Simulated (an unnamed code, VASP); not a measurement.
# Two plane-wave programs on CO2

```xyz
3
Lattice="0.0000 2.2511 2.2511 2.2511 0.0000 2.2511 2.2511 2.2511 0.0000" Properties=species:S:1:pos:R:3 pbc="T T T"
C     0.0000    0.0000    0.0000
O     1.1256    1.1256    1.1256
O     3.3767    3.3767    3.3767
```

The cell was built by a generator and needn't be a form met in nature.

Alike in both runs: functional PBE; k mesh 7 × 7 × 7; no spin polarisation.

The unnamed code relaxed the structure, and its values are those at the end. VASP's run is a single point on that final structure, the one shown.

|  | VASP | unnamed code |
| --- | --- | --- |
| version | VASP 6.6.1 | unnamed code |
| potentials or method | VASP PAW PBE potentials, release 64 (C, O) | PAW plane waves |
| plane-wave cutoff (eV) | 520 | 420 |
| occupations | fermi-dirac, width 0.1 eV | fermi-dirac |
| valence electrons in the cell | 16 | 16 |

The unnamed code gave:

| Quantity | Value |
| --- | --- |
| gap on the k mesh at the Fermi level (eV) | none |
| pressure (GPa) | 0.0 |

Task: Which values does VASP return?

Result: gap on the k mesh at the Fermi level (eV): none; pressure (GPa): -0.2.

A gap of «none» marks a metal or a gap that the smearing closes.
